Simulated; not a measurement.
# PdSb in the rocksalt structure

Level of theory: DFT, PBE, scalar-relativistic, no spin polarisation; plane waves to 420 eV with PAW datasets, 12×12×12 k-mesh, Gaussian smearing of 0.05 eV; PAW files: the program's generated set soft_2.

```xyz
2
Lattice="0.0000 2.7767 2.7767 2.7767 0.0000 2.7767 2.7767 2.7767 0.0000" Properties=species:S:1:pos:R:3 pbc="T T T"
Pd    2.7767    2.7767    2.7767
Sb    0.0000    0.0000    0.0000
```

The start was a prototype's sites filled with these elements. The Crystallography Open Database lists the compound in space group P63/mmc, so this is a trial structure.

The geometry was relaxed with PBE and stays fixed; the gap of the first row includes a band path, the others are on their meshes. A negative pressure means that the level wants a smaller cell.

```
                       level            k-mesh  gap (eV)  P (GPa)  rough cost (core-min)
                         PBE          12×12×12     metal      0.0                      –
PBE with spin–orbit coupling          12×12×12     metal      0.1                    0.5
                       HSE06             6×6×6     metal     -2.7                    0.6
                      r²SCAN  12×12×12, 500 eV     metal     -2.3                   0.15
                      PBEsol          12×12×12     metal     -4.9                   0.06
```

(1) Give the gap and the pressure for LDA (12×12×12).

Answer:

(1) Gap zero (metallic), pressure -7.6 GPa; cost about 4 core-seconds.

**Why the levels differ.**

To first order a pressure P at this geometry moves the equilibrium volume by ΔV/V ≈ P/B0, with B0 = 97 GPa from PBE's equation of state: r²SCAN −2.31/96.9 = −2.4 %, about 20.9 Å³/atom; PBEsol −4.93/96.9 = −5.1 %, about 20.3 Å³/atom; LDA −7.58/96.9 = −7.8 %, about 19.7 Å³/atom; HSE06 −2.67/96.9 = −2.8 %, about 20.8 Å³/atom (from 21.41). These are estimates, not relaxations, and those over 6 % overshoot where the cell shrinks, since it stiffens.

The pressures rise from LDA over PBEsol to PBE. The gradient terms favour an uneven density and so weaken the binding; PBEsol's are smaller than PBE's, and LDA has none.

The cell is a metal with an odd number of electrons, and spin polarisation wasn't tried.

The hybrid's mesh is coarser. The hybrid's pressure is less tightly converged. Pressures are a third of the stress tensor's trace; costs are rough, on shared cores (Arm Neoverse V2).
